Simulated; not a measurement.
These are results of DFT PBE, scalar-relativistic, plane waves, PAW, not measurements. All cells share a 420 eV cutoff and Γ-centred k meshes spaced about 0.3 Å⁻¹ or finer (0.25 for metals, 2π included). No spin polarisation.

These relaxed cells of ZrNb2N3 both derive from the rock-salt structure, more or less distorted, and differ in how Zr and Nb are arranged on its sites.

Cell 1.

```cif
data_structure
_symmetry_space_group_name_H-M 'I4/mmm'
_symmetry_Int_Tables_number 139
_cell_length_a 3.1655
_cell_length_b 3.1655
_cell_length_c 13.5143
_cell_angle_alpha 90.000
_cell_angle_beta 90.000
_cell_angle_gamma 90.000
_cell_volume 135.42
loop_
_atom_site_label
_atom_site_type_symbol
_atom_site_symmetry_multiplicity
_atom_site_Wyckoff_symbol
_atom_site_fract_x
_atom_site_fract_y
_atom_site_fract_z
_atom_site_occupancy
Zr1 Zr 2 a 0.00000 0.00000 0.00000 1
Nb1 Nb 4 e 0.00000 0.00000 0.32557 1
N1 N 4 e 0.50000 0.50000 0.33544 1
N2 N 2 b 0.50000 0.50000 0.00000 1
```

Cell 2.

```cif
data_structure
_symmetry_space_group_name_H-M 'P2_1/m'
_symmetry_Int_Tables_number 11
_cell_length_a 5.4904
_cell_length_b 3.1597
_cell_length_c 7.7787
_cell_angle_alpha 90.000
_cell_angle_beta 90.897
_cell_angle_gamma 90.000
_cell_volume 134.93
loop_
_atom_site_label
_atom_site_type_symbol
_atom_site_symmetry_multiplicity
_atom_site_Wyckoff_symbol
_atom_site_fract_x
_atom_site_fract_y
_atom_site_fract_z
_atom_site_occupancy
Zr1 Zr 2 e 0.74998 0.75000 0.00113 1
Nb1 Nb 2 e 0.55797 0.25000 0.33733 1
Nb2 Nb 2 e 0.11094 0.75000 0.33722 1
N1 N 2 e 0.75858 0.75000 0.48315 1
N2 N 2 e 0.57701 0.25000 0.83536 1
N3 N 2 e 0.08256 0.75000 0.82287 1
```

Q: Which of the two orders is favoured, and by what margin per atom?

A: Cell 2 (P2_1/m) is lower; cell 1 (I4/mmm) lies 18 meV/atom higher. Cell 2, 11.2 Å³/atom, no gap on its mesh: Zr has 6 N at 2.22–2.31 Å, 6 Nb at 3.11–3.26 Å and 6 Zr at 3.16–3.17 Å; around Nb on its first site lie 6 N at 2.20–2.35 Å, 7 Nb at 2.92–3.16 Å and 3 Zr at 3.11–3.25 Å; Nb on its second site is surrounded by 6 N at 2.19–2.27 Å, 7 Nb at 2.92–3.24 Å, 3 Zr at 3.17–3.26 Å and 2 Nb at 3.42 Å; N on its first site is surrounded by 6 Nb at 2.22–2.26 Å; 2 more sites not described. Cell 1, 11.3 Å³/atom, no gap on its mesh: around Zr lie 6 N at 2.22–2.24 Å, 4 Zr at 3.17 Å and 8 Nb at 3.25 Å; around Nb lie 6 N at 2.18–2.36 Å, 8 Nb at 3.03–3.17 Å and 4 Zr at 3.25 Å; N on a site of symmetry 4mm has 5 Nb at 2.18–2.24 Å and 1 Zr at 2.22 Å; N on a site of symmetry 4/mmm is surrounded by 4 Zr at 2.24 Å and 2 Nb at 2.36 Å.

The k mesh leaves some 4 meV/atom of noise in the energy of each metallic cell. Cell 2 has imaginary phonons (to 61i cm⁻¹ on its k mesh, which matters in a metal), so it may be a saddle point. A kick in its own cell came back all the same. Other cells relaxed within their symmetry can be saddle points. Other orderings may lie lower.

Wall-clock times, where recorded: PBE cell relaxation (2 runs, 6 to 12 atoms), 1.7 to 2.7 min each on one thread; PBE phonon run, 12 min on 3 threads. They ran on Intel Xeon 6975P-C (Granite Rapids). Launch command of the longest: `dft run input.yaml --threads 3 --pin off --max-ram 7680MiB --backend cpu --events-out ev --progress --plain --runs-dir out`. Each time covers all that its run computed. The hosts were shared, so the times are rough. The program was a development build.
